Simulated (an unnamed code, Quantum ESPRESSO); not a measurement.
# honeycomb SnTe, layer by layer, part 4 of 8

What does each added layer of honeycomb SnTe bring in screening, and what does it do to the gap?

Quantum ESPRESSO 7.5; plane-wave DFT, PBE, GBRV ultrasoft pseudopotentials; geometry by the unnamed code with PAW datasets.

So far. Step 6 (Electrostatic potential, 1 layer): The slope in the vacuum is 0.100 eV/Å for an applied 0.10 V/Å, as it should be. Step 7 (Bands along a path, 1 layer: no field): Along this path the valence top lies at Γ and the conduction bottom between Γ and M.

### Step 9. Relaxation with the unnamed code, 2 layers

Level of this step: plane-wave DFT, PBE-D3(BJ), unnamed-code PAW (unnamed code).

System of this step: honeycomb SnTe, 2 layers, AA' stacking. The cell holds 4 atoms: 2 Te and 2 Sn. Cell: a = 4.180 Å, b = 4.180 Å, c = 23.680 Å, α = 90.0°, β = 90.0°, γ = 120.0°. It derives from SnTe. Vacuum lies along c.

Input file input.yaml:

```yaml
crystal:
  lattice:
    - [4.18, 0.0, 0.0]
    - [-2.09, 3.6199861878, 0.0]
    - [0.0, 0.0, 23.68]
  atoms:
    - { symbol: Te, position: [0.6666666667, 0.3333333333, 0.3589527027] }
    - { symbol: Sn, position: [0.3333333333, 0.6666666667, 0.4303209459] }
    - { symbol: Te, position: [0.3333333333, 0.6666666667, 0.5696790541] }
    - { symbol: Sn, position: [0.6666666667, 0.3333333333, 0.6410472973] }
kpoints:
  mp_grid: { grid: [6, 6, 1] }
hamiltonian:
  xc: pbe
  dispersion: d3bj
scf:
  occupations: { method: fermi_dirac, width: 0.05 }
  convergence: { dr2_threshold: 1.0e-08 }
efield:
  axis: 3
  dipole_correction: true
  ramp_position: 0.97
  ramp_width: 0.04
relax:
  f_tol: 0.01
  cell: { fix: [c, alpha, beta] }
output:
  write_potential: true
  write_density: true
  volumetric_format: npy
```

Command:

```console
> dft run input.yaml --threads 4 --pin off --max-ram 8192MiB --backend cpu --events-out ev --progress --plain --runs-dir out
```

Numbers of over 12 decimals in the logs are rounded to 6 here.

The program printed:

```text
[...]
Crystal: 4 atoms, lattice volume = 358.315 Å³
Basis set: ecut = 420 eV, 6913 PW (Γ), exchange–correlation on 60×60×320 points (8 copies of the dense FFT grid, shifted against one another)
Bands: 36, of which v1, the nominal top of the filled ones, is band 30 counted from 1 (29 counted from 0)
Symmetry: 6 space group operations
[...]
k-points: 7 of 36 (time reversal used)
[...]
SCF iter   1: F=—  HF=-26009.835804 eV  |F-HF|=—  |Δ(HF+E_count)|=         —  Δρ=1.33e-3  dr2=6.01e-2  ethr=1.77e-3  p=0.074 e·Å  D=3.72e-2 V/Å  ΔV_dip=-0.88 eV  dr2_dipole=1.76e-2  V_vac-E_F(+/−)=3.58/4.46 eV  ⟨swp⟩=9.4  Hψ=1219  notcnv=0
[...]
SCF iter   9: F=-26009.828783 eV  HF=-26009.828783 eV  |F-HF|=2.70e-9  |Δ(HF+E_count)|=   4.63e-8  Δρ=6.74e-7  dr2=3.10e-9  ethr=1.67e-11  p=0.093 e·Å  D=4.70e-2 V/Å  ΔV_dip=-1.11 eV  dr2_dipole=6.17e-10  V_vac-E_F(+/−)=3.58/4.70 eV  ⟨swp⟩=9.6  Hψ=1554  notcnv=0
SCF 1 converged in 9 iterations: F = -26009.828783 eV  dr2 = 3.10e-9
[...]
relax step   1: F+E_penalty+E_count = -26009.82878283 eV  Δ(F+E_penalty+E_count) = +0.000e0 eV  max|allowed force component| = 6.741e-1 eV/Å  Δτ_max = 0.0000 Å  P = +0.464 GPa  Ω = 358.315 Å³  fix = [c, alpha, beta]  reactions: c +1.297 GPa  (9 SCF iters, accepted)
Crystal: 4 atoms, lattice volume = 359.674 Å³
[...]
SCF iter   9: F=-26009.979820 eV  HF=-26009.979820 eV  |F-HF|=1.28e-8  |Δ(HF+E_count)|=   2.09e-7  Δρ=1.20e-6  dr2=6.38e-9  ethr=1.67e-11  p=0.090 e·Å  D=4.55e-2 V/Å  ΔV_dip=-1.08 eV  dr2_dipole=1.92e-11  V_vac-E_F(+/−)=3.66/4.74 eV  ⟨swp⟩=7.9  Hψ=1706  notcnv=0
SCF 2 converged in 9 iterations: F = -26009.979820 eV  dr2 = 6.38e-9
relax step   2: F+E_penalty+E_count = -26009.97981976 eV  Δ(F+E_penalty+E_count) = -1.510e-1 eV  max|allowed force component| = 2.232e-1 eV/Å  Δτ_max = 0.1948 Å  P = +0.036 GPa  Ω = 359.674 Å³  energy of the carried Pulay correction = -8.390e-5 eV  fix = [c, alpha, beta]  reactions: c +0.461 GPa  (9 SCF iters, accepted)
Crystal: 4 atoms, lattice volume = 356.392 Å³
Basis set: ecut = 420 eV, 6901 PW (Γ), exchange–correlation on 60×60×320 points (8 copies of the dense FFT grid, shifted against one another)
[...]
SCF iter   9: F=-26009.998365 eV  HF=-26009.998365 eV  |F-HF|=4.69e-9  |Δ(HF+E_count)|=   1.04e-7  Δρ=6.82e-7  dr2=2.98e-9  ethr=1.67e-11  p=0.096 e·Å  D=4.87e-2 V/Å  ΔV_dip=-1.15 eV  dr2_dipole=4.09e-11  V_vac-E_F(+/−)=3.72/4.88 eV  ⟨swp⟩=7.6  Hψ=1708  notcnv=0
SCF 3 converged in 9 iterations: F = -26009.998365 eV  dr2 = 2.98e-9
relax step   3: F+E_penalty+E_count = -26009.99836480 eV  Δ(F+E_penalty+E_count) = -1.855e-2 eV  max|allowed force component| = 4.549e-1 eV/Å  Δτ_max = 0.2000 Å  P = -0.396 GPa  Ω = 356.392 Å³  energy of the carried Pulay correction = +1.192e-4 eV  fix = [c, alpha, beta]  reactions: c -0.347 GPa  (9 SCF iters, accepted)
[...]
relax step   4: F+E_penalty+E_count = -26010.01833704 eV  Δ(F+E_penalty+E_count) = -1.997e-2 eV  max|allowed force component| = 1.776e-2 eV/Å  Δτ_max = 0.0585 Å  P = -0.068 GPa  Ω = 351.504 Å³  energy of the carried Pulay correction = +4.252e-4 eV  fix = [c, alpha, beta]  reactions: c -0.022 GPa  (8 SCF iters, accepted)
[...]
relax step   5: F+E_penalty+E_count = -26010.01910784 eV  Δ(F+E_penalty+E_count) = -7.708e-4 eV  max|allowed force component| = 6.618e-3 eV/Å  Δτ_max = 0.0078 Å  P = -0.004 GPa  Ω = 349.118 Å³  energy of the carried Pulay correction = +5.761e-4 eV  fix = [c, alpha, beta]  reactions: c -0.010 GPa  (7 SCF iters, accepted)
[...]
SCF iter   4: F=-26010.018548 eV  HF=-26010.018548 eV  |F-HF|=5.59e-9  |Δ(HF+E_count)|=   9.01e-9  Δρ=1.05e-6  dr2=5.55e-9  ethr=1.67e-11  p=0.081 e·Å  D=4.19e-2 V/Å  ΔV_dip=-0.99 eV  dr2_dipole=2.09e-9  V_vac-E_F(+/−)=3.81/4.81 eV  ⟨swp⟩=9.1  Hψ=1757  notcnv=0
SCF 6 converged in 4 iterations: F = -26010.018548 eV  dr2 = 5.55e-9
relax step   6: F+E_penalty+E_count = -26010.01854756 eV  Δ(F+E_penalty+E_count) = +5.603e-4 eV  max|allowed force component| = 6.530e-3 eV/Å  Δτ_max = 0.0000 Å  P = -0.004 GPa  Ω = 349.118 Å³  fix = [c, alpha, beta]  reactions: c -0.010 GPa  stress off target by 1.45e-3 GPa on what of the cell is left free  SCF on the basis re-selected at this cell (its energy is not comparable with the rows above)  (4 SCF iters)
basis re-selected at this cell: Δ(F+E_penalty+E_count) = +5.603e-4 eV, ΔP = -0.000 GPa vs the last step (what re-selecting the basis moved, of the pressure what is left beyond the Pulay correction that the steps carried, after the strain that the cell walked since its last selection, with what the two solves' SCF thresholds leave and, on support functions, any second-order correction that the steps lacked; it is no m [...]
SCF converged after 4 iterations
Free energy (F): -26010.018548 eV
[...]
Internal energy: -26010.018544 eV  (E = F + TS)
E sigma→0 (E₀):  -26010.018546 eV
Entropy (-TS):   -0.000003 eV (-0.001 meV/atom)
Fermi energy:    0.628712 eV
Dipole field:    D = 0.041863 V/Å  (p = 0.080768 e·Å, saw-weighted, corrected)
Work function:   Φ+ = 3.8135 eV   Φ− = 4.8048 eV
[...]
--- Forces (eV/Å), atoms counted from 1 ---
  atom   1  Te     0.00000000     0.00000000     0.00361009
  atom   2  Sn    -0.00000000    -0.00000000    -0.00465056
  atom   3  Te     0.00000000    -0.00000000     0.00653388
  atom   4  Sn     0.00000000     0.00000000    -0.00547639
  max |Σ_I F_I| component: 1.70e-5 eV/Å
--- Stress (GPa, compression-positive) ---
       -0.001451      -0.000000       0.000000
       -0.000000      -0.001451      -0.000000
        0.000000      -0.000000      -0.009853
  P = ⅓ Tr σ = -0.0043 GPa (-0.043 kbar)
--- Band table (eV; the first three rows and the last of 7) ---
  k-point 0: bands = [... 26 lower, -0.4747, -0.1055, 0.0192, 0.0192, 1.6900, 2.4356, 3.2659, 3.2659, ... 2 higher]
  k-point 1: bands = [... 26 lower, -1.0445, -0.8753, -0.3833, 0.0209, 1.9228, 2.4995, 3.2589, 3.5346, ... 2 higher]
  k-point 2: bands = [... 26 lower, -1.4760, -1.1848, -0.9862, -0.3889, 1.2197, 1.9344, 2.9653, 3.6048, ... 2 higher]
  k-point 6: bands = [... 26 lower, -2.4699, -1.8642, -1.5355, -0.9740, 1.2962, 1.9460, 2.9976, 3.2707, ... 2 higher]
--- Relaxed structure (5 steps of the walk, 5 accepted, 1 SCFs on fresh bases) ---
[...]
cell:  # Å, volume = 349.1176 Å³
    - [4.126004, 0.0, 0]
    - [-2.063002, 3.573225, 0]
    - [0, 0, 23.68]
  atoms:
    - { symbol: Te, position: [0.666667, 0.333333, 0.343153] }
    - { symbol: Sn, position: [0.333333, 0.666667, 0.415172] }
    - { symbol: Te, position: [0.333333, 0.666667, 0.584721] }
    - { symbol: Sn, position: [0.666667, 0.333333, 0.656954] }
```

It took 15 s on 4 threads of Arm Neoverse V1, shared host; peak memory 0.68 GiB.

The steps of the relaxation:

| step | energy less that of the first step (eV) | largest force component (eV/Å) | pressure (GPa) | volume (Å³) |
| --- | --- | --- | --- | --- |
| 1 | 0.0000 | 0.6741 | 0.46 | 358.31 |
| 2 | -0.1510 | 0.2232 | 0.04 | 359.67 |
| 3 | -0.1696 | 0.4549 | -0.40 | 356.39 |
| 4 | -0.1896 | 0.0178 | -0.07 | 351.50 |
| 5 | -0.1903 | 0.0066 | 0.00 | 349.12 |
| 6* | -0.1898 | 0.0065 | 0.00 | 349.12 |

Relaxation steps marked * repeat the geometry before them on a plane-wave basis chosen anew for their cell, so energy and pressure can jump there.

| cell as run | before | after | change |
| --- | --- | --- | --- |
| a (Å) | 4.180 | 4.126 | -1.3 % |
| b (Å) | 4.180 | 4.126 | -1.3 % |

The atoms that moved most (Å, along periodic axes as changes of fractional coordinates times the final cell, across vacuum about the mean position):

| atom | dx | dy | dz | length |
| --- | --- | --- | --- | --- |
| Sn4 | 0.000 | 0.000 | 0.377 | 0.377 |
| Te1 | 0.000 | 0.000 | -0.374 | 0.374 |
| Sn2 | 0.000 | 0.000 | -0.359 | 0.359 |
| Te3 | 0.000 | 0.000 | 0.356 | 0.356 |

Final coordinates:

```xyz
4
Lattice="4.1260 0.0000 0.0000 -2.0630 3.5732 0.0000 0.0000 0.0000 23.6800" Properties=species:S:1:pos:R:3
Te    2.0630    1.1911    8.1259
Sn    0.0000    2.3821    9.8313
Te    0.0000    2.3821   13.8462
Sn    2.0630    1.1911   15.5567
```

This step gave:

| Item | Value |
| --- | --- |
| free energy | -26010.0185 eV |
| Fermi energy | 0.6287 eV |
| gap by band count | 1.199 eV |
| dipole along the normal | 0.08077 e·Å |
| vacuum level at the upper face over a Fermi level inside the gap | 3.814 eV |
| vacuum level at the lower face over a Fermi level inside the gap | 4.805 eV |

### Step 10. Self-consistent run, 2 layers: no field

Level of this step: plane-wave DFT, PBE, GBRV ultrasoft pseudopotentials (Quantum ESPRESSO 7.5).

Input file n2.f0.in:

```
&control
  prefix = 'n2.f0'
  outdir = './out'
  pseudo_dir = './pseudo'
  calculation = 'scf'
  tprnfor = .true.
  tefield = .true.
  dipfield = .true.
/
&system
  ibrav = 0
  nat = 4
  ntyp = 2
  ecutwfc = 40
  ecutrho = 200
  occupations = 'smearing'
  smearing = 'fd'
  degauss = 0.004
  edir = 3
  emaxpos = 0.97
  eopreg = 0.04
  eamp = 0.0
  nbnd = 24
/
&electrons
  conv_thr = 1e-09
  mixing_beta = 0.4
  electron_maxstep = 120
  mixing_mode = 'plain'
/
ATOMIC_SPECIES
  Te  127.6000  te_pbe_v1.uspp.F.UPF
  Sn  118.7100  sn_pbe_v1.4.uspp.F.UPF
CELL_PARAMETERS angstrom
  4.12600449508186 0.00000000000000 0.00000000000000
  -2.06300224754093 3.57322470886967 -0.00000000000000
  0.00000000000000 -0.00000000000000 23.68000000000000
ATOMIC_POSITIONS crystal
  Te  0.666666666667 0.333333333333 0.343153241218
  Sn  0.333333333333 0.666666666667 0.415171786732
  Te  0.333333333333 0.666666666667 0.584720922036
  Sn  0.666666666667 0.333333333333 0.656954050014
K_POINTS automatic
  6 6 1 0 0 0
```

Command:

```console
> OMP_NUM_THREADS=1 mpirun -n 4 pw.x -nk 2 -in n2.f0.in > n2.f0.out
```

The program printed:

```text
[banner, memory and clock lines left out]
Program PWSCF v.7.5 starts
[...]
number of electrons       =        40.00
     number of Kohn-Sham states=           24
     kinetic-energy cutoff     =      40.0000  Ry
     charge density cutoff     =     200.0000  Ry
[...]
number of k points=    20  Fermi-Dirac smearing, width (Ry)=  0.0040
[...]
Dense  grid:   112683 G-vectors     FFT dimensions: (  36,  36, 216)
[...]
negative rho (up, down):  2.629E-04 0.000E+00
[...]
Starting wfcs are   26 randomized atomic wfcs
[...]
negative rho (up, down):  5.203E-06 0.000E+00
[...]
estimated scf accuracy    <      96.43895024 Ry
[...]
estimated scf accuracy    <    1998.75544966 Ry
[...]
estimated scf accuracy    <     925.14087388 Ry
[...]
estimated scf accuracy    <      40.78110439 Ry
[...]
estimated scf accuracy    <       8.71868453 Ry
[...]
estimated scf accuracy    <       7.81096159 Ry
[...]
estimated scf accuracy    <       2.14223799 Ry
[...]
estimated scf accuracy    <       0.55966002 Ry
[...]
estimated scf accuracy    <       0.35250535 Ry
[...]
estimated scf accuracy    <       1.93230192 Ry
[...]
estimated scf accuracy    <       0.23602083 Ry
[...]
estimated scf accuracy    <       0.12618882 Ry
[...]
negative rho (up, down):  1.146E-06 0.000E+00
[...]
estimated scf accuracy    <       0.04447153 Ry
[...]
negative rho (up, down):  8.675E-07 0.000E+00
[...]
estimated scf accuracy    <       0.03261395 Ry
[...]
negative rho (up, down):  6.651E-04 0.000E+00
[...]
estimated scf accuracy    <       0.02625275 Ry
[...]
negative rho (up, down):  9.924E-04 0.000E+00
[...]
estimated scf accuracy    <       0.02018399 Ry
[...]
negative rho (up, down):  6.867E-04 0.000E+00
[...]
estimated scf accuracy    <       0.01705019 Ry
[...]
negative rho (up, down):  2.044E-03 0.000E+00
[...]
estimated scf accuracy    <       0.01027186 Ry
[...]
negative rho (up, down):  4.714E-04 0.000E+00
[...]
estimated scf accuracy    <       0.00781642 Ry
[...]
negative rho (up, down):  1.235E-04 0.000E+00
[...]
estimated scf accuracy    <       0.00008993 Ry
[...]
negative rho (up, down):  2.364E-05 0.000E+00
[...]
estimated scf accuracy    <       0.00002272 Ry
[...]
negative rho (up, down):  4.381E-05 0.000E+00
[...]
estimated scf accuracy    <       0.00000797 Ry
[...]
negative rho (up, down):  4.390E-05 0.000E+00
[...]
estimated scf accuracy    <       0.00000109 Ry
[...]
negative rho (up, down):  4.531E-05 0.000E+00
[...]
estimated scf accuracy    <       0.00000034 Ry
[...]
negative rho (up, down):  5.305E-05 0.000E+00
[...]
estimated scf accuracy    <       0.00000018 Ry
[...]
negative rho (up, down):  5.327E-05 0.000E+00
[...]
Total length         42.9588 bohr
[...]
estimated scf accuracy    <          8.4E-09 Ry
[...]
negative rho (up, down):  5.435E-05 0.000E+00
[...]
Computed dipole along edir(3) :
        Dipole                0.1515 Ry au,          0.3852 Debye
        Dipole field          0.0008 Ry au,
        Potential amp.       -0.0694 Ry
        Total length         42.9588 bohr
[...]
the Fermi energy is     0.1011 ev
!    total energy              =    -371.52111338 Ry
     estimated scf accuracy    <          8.3E-10 Ry
     smearing contrib. (-TS)   =      -0.00000076 Ry
     internal energy E=F+TS    =    -371.52111263 Ry
[...]
one-electron contribution =   -1086.05729646 Ry
     hartree contribution      =     555.39692776 Ry
     xc contribution           =    -114.72705561 Ry
     ewald contribution        =     273.86618919 Ry
     electric field correction =       0.00012250 Ry
     convergence has been achieved in  27 iterations
     negative rho (up, down):  5.435E-05 0.000E+00
[...]
Total force =     0.004080     Total SCF correction =     0.000119
[...]
```

Numbers from this step:

| Item | Value |
| --- | --- |
| free energy | -5054.8023 eV |
| Fermi energy | 0.1011 eV |
| dipole along the normal | 0.08020 e·Å |
| valence top, on the run's zero | -0.5003 eV |
| conduction bottom, on the run's zero | 0.6854 eV |
| gap by band count | 1.186 eV |

### Step 11. Electrostatic potential, 2 layers

Input file n2.f0.pot.in:

```
&inputpp
  prefix = 'n2.f0'
  outdir = './out'
  filplot = 'n2.f0.pot.dat'
  plot_num = 11
/
```

Command:

```console
> OMP_NUM_THREADS=1 mpirun -n 4 pp.x -in n2.f0.pot.in > n2.f0.pot.out
```

Numbers from this step:

| Quantity | Value |
| --- | --- |
| slope of the potential above | 2.59e-4 eV/Å |
| upper vacuum line continued to the top atoms, over the valence top | 4.417 eV |
| slope of the potential below | -8.45e-5 eV/Å |
| lower vacuum line continued to the bottom atoms, over the valence top | 5.403 eV |
| vacuum level at the upper face over the valence top of the mesh | 4.419 eV |
| vacuum level at the lower face over the valence top of the mesh | 5.403 eV |

### Step 12. SCF with pw.x, 2 layers: field 0.1 V/Å

n2.f1.in is the input of step 10 with these lines changed:

```diff
@@ -1,3 +1,3 @@
 &control
-  prefix = 'n2.f0'
+  prefix = 'n2.f1'
   outdir = './out'
@@ -21,3 +21,3 @@
   eopreg = 0.04
-  eamp = 0.0
+  eamp = 0.00194469
   nbnd = 24
@@ -29,2 +29,3 @@
   mixing_mode = 'plain'
+  startingpot = 'file'
 /
```

Command:

```console
> cp -r out/n2.f0.save out/n2.f1.save
> OMP_NUM_THREADS=1 mpirun -n 4 pw.x -nk 2 -in n2.f1.in > n2.f1.out
```

The program printed:

```text
[banner, memory and clock lines left out]
Program PWSCF v.7.5 starts
[...]
number of electrons       =        40.00
     number of Kohn-Sham states=           24
     kinetic-energy cutoff     =      40.0000  Ry
     charge density cutoff     =     200.0000  Ry
[...]
number of k points=    20  Fermi-Dirac smearing, width (Ry)=  0.0040
[...]
Dense  grid:   112683 G-vectors     FFT dimensions: (  36,  36, 216)
[...]
The initial density is read from file :
[...]
negative rho (up, down):  5.435E-05 0.000E+00
[...]
Starting wfcs are   26 randomized atomic wfcs
[...]
negative rho (up, down):  5.444E-05 0.000E+00
[...]
estimated scf accuracy    <       0.01865090 Ry
[...]
negative rho (up, down):  5.365E-05 0.000E+00
[...]
estimated scf accuracy    <       0.23222102 Ry
[...]
negative rho (up, down):  5.383E-05 0.000E+00
[...]
estimated scf accuracy    <       0.00053306 Ry
[...]
negative rho (up, down):  5.409E-05 0.000E+00
[...]
estimated scf accuracy    <       0.00042415 Ry
[...]
negative rho (up, down):  5.423E-05 0.000E+00
[...]
estimated scf accuracy    <       0.00006785 Ry
[...]
negative rho (up, down):  5.445E-05 0.000E+00
[...]
estimated scf accuracy    <       0.00002630 Ry
[...]
negative rho (up, down):  5.458E-05 0.000E+00
[...]
estimated scf accuracy    <       0.00000290 Ry
[...]
negative rho (up, down):  5.467E-05 0.000E+00
[...]
estimated scf accuracy    <       0.00000067 Ry
[...]
negative rho (up, down):  5.468E-05 0.000E+00
[...]
estimated scf accuracy    <       0.00000048 Ry
[...]
negative rho (up, down):  5.469E-05 0.000E+00
[...]
estimated scf accuracy    <       0.00000003 Ry
[...]
negative rho (up, down):  5.470E-05 0.000E+00
[...]
estimated scf accuracy    <          3.7E-09 Ry
[...]
negative rho (up, down):  5.470E-05 0.000E+00
[...]
Computed dipole along edir(3) :
        Dipole                0.2951 Ry au,          0.7500 Debye
        Dipole field          0.0016 Ry au,
        E field amplitude [Ha a.u.]:  1.9447E-03
        Potential amp.        0.0319 Ry
        Total length         42.9588 bohr
[...]
the Fermi energy is     0.1248 ev
!    total energy              =    -371.52198209 Ry
     estimated scf accuracy    <          4.4E-10 Ry
     smearing contrib. (-TS)   =      -0.00000046 Ry
     internal energy E=F+TS    =    -371.52198163 Ry
[...]
one-electron contribution =   -1086.01139511 Ry
     hartree contribution      =     555.35262293 Ry
     xc contribution           =    -114.72871540 Ry
     ewald contribution        =     273.86618919 Ry
     electric field correction =      -0.00068324 Ry
     convergence has been achieved in  12 iterations
     negative rho (up, down):  5.470E-05 0.000E+00
[...]
Total force =     0.003916     Total SCF correction =     0.000052
[...]
```

This step gave:

```
free energy                          : -5054.8141 eV
Fermi energy                         : 0.1248 eV
dipole along the normal              : 0.1561 e·Å
valence top, on the run's zero       : -0.5019 eV
conduction bottom, on the run's zero : 0.7387 eV
gap by band count                    : 1.241 eV
```

### Step 13. Potential by pp.x, 2 layers

Input file n2.f1.pot.in:

```
&inputpp
  prefix = 'n2.f1'
  outdir = './out'
  filplot = 'n2.f1.pot.dat'
  plot_num = 11
/
```

Command:

```console
> OMP_NUM_THREADS=1 mpirun -n 4 pp.x -in n2.f1.pot.in > n2.f1.pot.out
```

This step gave:

```
slope of the potential above                                          : 0.1002 eV/Å
upper vacuum line continued to the top atoms, over the valence top    : 4.336 eV
slope of the potential below                                          : 0.09989 eV/Å
lower vacuum line continued to the bottom atoms, over the valence top : 5.509 eV
```

The slope in the vacuum is 0.100 eV/Å for an applied 0.10 V/Å, as it should be.

(Continued in part 5 of 8.)

[Logs are printed without paths, hosts, clocks, repeated set-up lines and the standing remarks that a program may print on its own settings, such as how far it seeks lower states.]

[Hosts, paths, dates, database ids (printed as entryN), source tags and the programs' standing remarks are cut or masked in the printed files.]

[Maps of the electrostatic potential energy from the unnamed code leave out the sawtooth potential of an applied field or a dipole correction, so their vacuum need not be flat; planar profiles and work functions include it.]
